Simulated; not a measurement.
# Relaxing zinc (bcc)

These are results of DFT, revPBE, plane waves (420 eV) with PAW, scalar-relativistic, not measurements. (PAW data from PBE, frozen cores regenerated.)

k-point mesh 14×14×14, Fermi-Dirac smearing 0.1 eV, no spin polarisation. Cell and atoms relax.

Starting structure:

```yaml
crystal:
  lattice:
    - [-1.5608515766, 1.5608515766, 1.5608515766]
    - [1.5608515766, -1.5608515766, 1.5608515766]
    - [1.5608515766, 1.5608515766, -1.5608515766]
  atoms:
    - { symbol: Zn, position: [0.0, 0.0, 0.0] }
hamiltonian:
  xc: revpbe
  pseudopotentials:
    kind: paw
    paw:
      Zn: "pseudopotentials/Zn.paw"
basis:
  ecutwfc: 420
  fft_grid_basis: typed
kpoints:
  mp_grid: { grid: [14, 14, 14], shift: [0, 0, 0] }
magnetization:
  spin_polarized: false
scf:
  occupations: { method: fermi_dirac, width: 0.1 }
relax:
  max_steps: 60
  f_tol: 0.01
  cell: {}
output:
  write_density: true
  write_potential: true
  elf: true
  volumetric_format: npy
```

Q: What cell does the relaxation end in?

A: Im-3m with a = 3.168 Å; 15.89 Å³ per atom against 15.21 at the start (4.5 %).

Q: How much energy does the relaxation gain?

A: 5.7 meV per atom.

Path of the relaxation (the plane waves are chosen anew near the end, which can shift the energy a little):

```
step  E − E(final) (meV/atom)  V (Å³/atom)  P (GPa)  max force (eV/Å)
   0                     5.65       15.211     2.80             0.000
   1                     1.04       15.637     0.96             0.000
   2                     0.47       15.869     0.09             0.000
   3                     0.48       15.893     0.00             0.000
   4                     0.00       15.893    -0.01             0.000
```

Cost: the revPBE relaxation behind this needed 3.2 s on 2 threads of Arm Neoverse V1. The host was shared, and the program was a development build.
